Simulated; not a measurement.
**BeTe: a single-point run**

Wanted: a converged single-point run for BeTe, and a check of what comes out. The structure is shown as the input types it.

Method: density functional or hybrid calculation with the settings of its input, plane waves (as first typed).

5 further runs of the same task are left out: 1 for a known fault of the program, 4 that didn't finish.

**1. Starting point**

The structure is cubic, space group F-43m (No. 216). The conventional cell has a = 5.657 Å, b = 5.657 Å, c = 5.657 Å, α = 90.00°, β = 90.00°, γ = 90.00°. Be (site symmetry -43m) is surrounded by 4 Te at 2.45 Å. Te (site symmetry -43m) is surrounded by 4 Be at 2.45 Å.

Structure file:

```xyz
2
Lattice="0.0000 2.8286 2.8286 2.8286 0.0000 2.8286 2.8286 2.8286 0.0000" Properties=species:S:1:pos:R:3 pbc="T T T"
Be    0.0000    0.0000    0.0000
Te    1.4143    1.4143    1.4143
```

**2. Running it**

Input file input.yaml:

```yaml
crystal:
  lattice:
    - [0.0, 2.8286236224, 2.8286236224]
    - [2.8286236224, 0.0, 2.8286236224]
    - [2.8286236224, 2.8286236224, 0.0]
  atoms:
    - { symbol: Be, position: [0.0, 0.0, 0.0] }
    - { symbol: Te, position: [0.25, 0.25, 0.25] }
kpoints:
  mp_grid: { grid: [6, 6, 6] }
hamiltonian:
  xc: pbe
scf:
  occupations: { method: fixed }
  n_extra_bands: 4
  max_iter: 100
output:
  forces: true
  stress: true
  eigenvalues: true
basis:
  ecutwfc: 160
```

Command:

```bash
dft run input.yaml --threads 4 --pin off --max-ram 3686MiB --backend cpu --events-out ev --progress --plain --runs-dir out
```

**Question.** How will this run end, and is anything wrong with its input?

The run converged and reported no error, with warnings (cutoff below recommended). Its log warns: «basis.ecutwfc = 160 eV is below the records' recommended 420 eV ...»

The suspect setting: basis.ecutwfc is 160. The cutoff lies far under what these potentials need. The potentials' recommended cutoff is 420 eV.

To check: delete basis.ecutwfc (the default then holds).

Run times: of two timed runs behind this (inputs of 2 atoms), the shorter took 0.53 s of wall time and the longer 1.1 s, on 4 threads (processor not recorded). Of these: PBE single point, 1.1 s. The program was a development build.
